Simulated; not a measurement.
The calculation used an electronic-structure code, DFT PBE, scalar-relativistic, plane waves, PAW. Settings: cutoff 420 eV, Γ-centred meshes spaced at most about 0.3 Å⁻¹, and about 0.25 Å⁻¹ or finer for metals (2π included), Gaussian smearing. No spin polarisation.

These are static total energies at zero pressure.

Task: Which of these relaxed structures of GaP2 is the lowest in energy?
A.

Space group F-43m (No. 216). a = 6.023 Å, b = 6.023 Å, c = 6.023 Å, α = 90.00°, β = 90.00°, γ = 90.00°
```tsv
atom	site	symmetry	x	y	z
Ga	4b	-43m	0.5000	0.0000	0.0000
P	4c	-43m	0.2500	0.2500	0.2500
P	4a	-43m	0.0000	0.0000	0.0000
```

B.

Space group R-3m:H (No. 166). a = 3.837 Å, b = 3.837 Å, c = 30.023 Å, α = 90.00°, β = 90.00°, γ = 120.00°
```
atom  site  symmetry       x       y       z
  Ga    6c        3m  0.0000  0.0000  0.2642
   P    6c        3m  0.0000  0.0000  0.1812
   P    6c        3m  0.3333  0.6667  0.2863
```

Result: B. The other, A, lies 0.42 eV/atom higher. Counting P atoms around Ga (those within 1.25 times the shortest such distance or 1.15 times the sum of covalent radii, 1.27 where that leaves under three; a plus sign parts nearer from farther groups): B has Ga 4; A has Ga 4+6. B holds P–P nets (shortest 2.38 Å); in A the shortest P–P distance is 2.61 Å, near bonding range too. Both come from invented guesses. The lowest form computed isn't among them: it has the marcasite type, space group Pnnm (No. 58), 18.4 Å³/atom and lies 73 meV/atom below the best shown. Even the lowest of the cells shown lies +0.03 eV/atom against the elements.

Weakly bound directions are ill-defined at this level, which has no dispersion term (R-3m), and this can change margins and order among such cells. In F-43m an odd number of electrons in the primitive cell allows no gap without spin; a larger cell or a magnetic state could open one. Cells relaxed within their symmetry can be saddle points. Some structure types and database cells were kept out of the candidates from the start, so a known form may be missing.
